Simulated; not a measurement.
## Be started in the widest void in rocksalt MgS, 65 atoms, charge +2

All numbers come from an electronic-structure code (PAW, plane waves, no spin–orbit coupling) at the single k point (¼, ¼, ¼) without its symmetry partners. The atoms were relaxed with PBEsol in a fixed cell; other functionals are single points on those atoms unless said otherwise. The valence top and gap of the host come from its small cell on a dense mesh, with the band extrema sought between the mesh points, lined up by the mean potential, PBEsol gap 2.73 eV, HSE06 gap 3.83 eV, r²SCAN gap 3.49 eV. The charge correction uses an assumed dielectric constant of 10.

Cell: a = 10.364 Å, b = 10.364 Å, c = 10.364 Å, α = 90.00°, β = 90.00°, γ = 90.00°.

Nearest atoms after relaxation, from the placed atom (for vacancies from the middle of the vacant sites): S at 2.09 Å, S at 2.09 Å, S at 2.09 Å, S at 2.10 Å, Mg at 2.56 Å, Mg at 2.56 Å, Mg at 2.57 Å, Mg at 2.57 Å.

Chemical potentials μ are those of reference phases of the elements at zero temperature by the same functional (the usual solids, diamond for C, grey Sn, and the molecules H2, N2, O2, F2, Cl2, Br2 and S8).

| functional | E(defect) − E(host) − Σ nμ + q·E_VBM (eV) | monopole (eV) | alignment (eV) | formation energy at E_F = VBM (eV) | moment (μB) | wall time, shared host |
| --- | --- | --- | --- | --- | --- | --- |
| PBEsol | -2.22 | 0.79 | 0.04 | -1.39 | 0 (no spin) | 7.1 s on NVIDIA GB300 (relaxation) |
| HSE06 | -3.37 | 0.79 | 0.05 | -2.53 | 0 (no spin) | 22 s on NVIDIA GB300 |
| r²SCAN | -2.49 | 0.79 | 0.06 | -1.64 | 0 (no spin) | 5.9 s on NVIDIA GB300 |

**Question.** How does the monopole term follow by hand for this cubic cell?

**Answer.** q²·α·e²/(4πε₀)/(2εL) with the Madelung constant α = 2.837 and e²/4πε₀ = 14.40 eV·Å: 4 × 2.837 × 14.40 / (2 × 10 × 10.364) = 0.79 eV.

HSE06 one-electron levels near the gap (the ten most localised at most), from the host's valence top, not corrected for the charge's images:

```
level (eV)  spin  filling  atoms sharing it  element of the atom with most weight
     -0.09  both     2.00              38.4                                spread
     -0.09  both     2.00              38.4                                spread
```

r²SCAN one-electron levels near the gap (the ten most localised at most), from the host's valence top, not corrected for the charge's images:

| level (eV) | spin | filling | atoms sharing it | element of the atom with most weight |
| --- | --- | --- | --- | --- |
| -0.29 | both | 2.00 | 34.2 | spread |
| -0.08 | both | 2.00 | 38.1 | spread |
| -0.08 | both | 2.00 | 38.1 | spread |

All elements are taken at their own reference at once; growth conditions shift these energies, within the limits that competing phases set.

One k point and a cell of this size can leave errors of several tenths of an eV in such numbers.
